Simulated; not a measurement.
# SrPt₅, a cell with a point defect

```
CELL_PARAMETERS angstrom
5.57682 0.02957 0.01136
-2.76281 4.67984 0.08433
0.00919 0.08404 4.47273
ATOMIC_POSITIONS crystal
Pt 0.52230 0.00964 0.49886
Sr 0.50695 0.50012 0.51273
Pt 0.00019 0.50784 0.49659
Pt 0.34581 0.64743 0.99289
Pt 0.64688 0.30512 0.00148
Pt 0.99401 0.01514 0.98570
```

The numbers come from plane-wave PAW DFT: r2SCAN, no spin polarisation, 500 eV, 4×4×4 (shifted by 0.5, 0.5, 0 steps) k points, fermi-dirac occupations (width 0.1 eV). Nothing was relaxed.

**Electronic structure.** It is a metal, with about 6 states/eV a cell as the mean within 0.25 eV of the Fermi level, mostly Pt d (87 %).
**Stress.** The pressure is 0.7 GPa (compression positive), so with the atoms held at these fractions the cell would first expand; the forces are large, so a full relaxation may end otherwise. The principal stresses -14.3, 7.6, 8.7 GPa differ, so its shape would change too.
**Formation energy.** 0.44 eV an atom against the elements' usual phases (free molecules for gases, crystals otherwise, with no correction for O₂ or N₂), so at this geometry it isn't bound against them. Relaxing would lower it.
**Contacts.** Pt–Pt at 2.58 Å: least valence density 0.53 e/Å³ and ELF 0.32 there. Sr–Pt at 2.62 Å: least valence density 0.38 e/Å³ and ELF 0.15 there. These are pseudo-fields; inside the PAW spheres they differ from the all-electron ones.
**Forces.** The largest is on Pt4: 2.43 eV/Å, components (-2.05, 1.12, 0.67). It makes 141° with the line to a nearest neighbour, Sr2 at 2.62 Å, pointing away from it.
**Charges.** Bader charges in e: Sr +1.25, Pt -0.31 to -0.15. In the mean Sr gives up most and Pt takes most.

Origin: a cell with a point defect, so it need not be a known compound. Caveats: the k mesh is coarse if the cell is a metal; atoms or cell far from equilibrium.

Cost: the run behind this (6 atoms in its input) needed 61 s of wall time on 2 threads (processor not recorded). The program was a development build.
